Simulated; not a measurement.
Runs of the program on TePd. Symmetry: P-6m2, No. 187, hexagonal system. Conventional cell: a = 4.035 Å, b = 4.035 Å, c = 3.938 Å, α = 90.00°, β = 90.00°, γ = 120.00°. Around Pd (site symmetry -6m2) lie 6 Te at 3.05 Å. Te (site symmetry -6m2) has 6 Pd at 3.05 Å as nearest neighbours. Measurements of this composition are mostly on another form, of space group No. 194.

| task | level | spin | U | cell | k mesh | cutoff (eV) | smearing | points for each segment of the path | hubbard projectors | double counting | gap on the mesh (eV) | pressure (GPa) | moment (μB) |
| --- | --- | --- | --- | --- | --- | --- | --- | --- | --- | --- | --- | --- | --- |
| band structure | r2SCAN+U | off | Pd d U = 5 eV | as given | 8 × 8 × 7 | 500 | fermi-dirac 0.05 eV | 14 | ortho-atomic (the default) | fll (the default) | none | -12.0 | - |
| single point | PBEsol+U | collinear, ferromagnetic start | Pd d U = 4 eV | as given | 5 × 5 × 5 | 420 | gaussian 0.05 eV | - | ortho-atomic (the default) | fll (the default) | none | -14.1 | 0.00 |
| relaxation of cell and atoms | r2SCAN+D4 | off | - | relaxed | 8 × 8 × 7 | 500 | fermi-dirac 0.05 eV | - | - | - | none | 0.0 | - |
| single point | PBEsol+U | collinear, program default start | Pd d U = 4 eV | as given | 5 × 5 × 5 | 420 | gaussian 0.05 eV | - | ortho-atomic (the default) | fll (the default) | none | -14.1 | 0.00 |
| band structure | r2SCAN+U | off | Pd d U = 2 eV | as given | 8 × 8 × 7 | 500 | fermi-dirac 0.05 eV | 14 | ortho-atomic (the default) | fll (the default) | none | (a) | - |

Alike in all rows: potentials or basis built-in PAW.

**Question.** Estimate the missing entries.

**Answer.** (a) -12.2.

Caveats: the PAW data sets come from PBE, with cores solved anew for the run's functional, which leaves a small shift of forces and pressure; the U is typed as a test and isn't derived for this compound (some runs); U without spin polarisation on a metal has little footing (some runs); the magnetic or orbital state may not be the lowest (some runs); the plane-wave basis is chosen anew once the cell has moved, so the energies of steps on either side of that aren't comparable (some runs); pairwise dispersion overbinds metals, which lowers pressure and volume (some runs).

A k mesh can miss the band edges, and the runs leave out spin-orbit coupling on Pd, Te.

A gap of «none» marks a metal or a gap under the smearing width.

Not every run made on this cell is shown here.

Wall times with 2 atoms in the input: PBEsol+U single point (2 runs), 2.5 to 4.3 s each on 2 threads of Arm Neoverse V2; r2SCAN+U band structure (2 runs), 12 s each on 2 threads of Arm Neoverse V2; r2SCAN+D4 cell relaxation, 80 s on 2 threads of Arm Neoverse V1. Launch command: `dft run input.yaml --threads 2 --pin off --max-ram 5632MiB --backend cpu --events-out ev --progress --plain --runs-dir out`. This isn't a like-for-like benchmark. The hosts were shared, so the times are rough. The program was a development build.
